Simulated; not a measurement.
Method: DFT PBE, scalar-relativistic, plane waves, PAW. All cells share a 420 eV cutoff and Γ-centred k meshes spaced at most about 0.3 Å⁻¹ (2π included). No spin polarisation.

These are static total energies at zero pressure.

Compare these two cells of YAl3N4, each relaxed at this level.

A.

```
CELL_PARAMETERS angstrom
3.07163 -4.28696 0.00000
3.07163 4.28696 0.00000
0.00000 0.00000 3.08278
ATOMIC_POSITIONS crystal
Y 0.50000 0.50000 0.00000
Al 0.00000 0.00000 0.00000
Al 0.00000 0.50000 0.50000
Al 0.50000 0.00000 0.50000
N 0.76525 0.23475 0.00000
N 0.77475 0.77475 0.50000
N 0.22525 0.22525 0.50000
N 0.23475 0.76525 0.00000
```

B.

```
CELL_PARAMETERS angstrom
-2.34668 2.34668 4.46799
2.34668 -2.34668 4.46799
2.34668 2.34668 -4.46799
ATOMIC_POSITIONS crystal
Y 0.50000 0.50000 0.00000
Al 0.00000 0.00000 0.00000
Al 0.25000 0.75000 0.50000
Al 0.75000 0.25000 0.50000
N 0.08359 0.08359 0.44238
N 0.35880 0.91641 0.00000
N 0.64120 0.64120 0.55762
N 0.91641 0.35880 0.00000
```

Question: Which is lower in energy, and by how much?

Answer: B is lower, by 164 meV/atom. A has Y and Al ordered on rock salt sites, space group Cmmm (No. 65), 10.1 Å³/atom and a gap of 1.76 eV on its mesh; B has Y and Al ordered on zinc blende sites, space group I-42m (No. 121), 12.3 Å³/atom and a gap of 2.56 eV. Counting N atoms around Al and Y (those within 1.25 times the shortest such distance or 1.15 times the sum of covalent radii), A has Y 6, Al 6 and B has Y 4, Al 4. The lower one is the more open, so pressure narrows the difference. Both come from invented guesses.

Kohn–Sham gaps at this level usually fall short of measured ones. Cells relaxed within their symmetry can be saddle points.
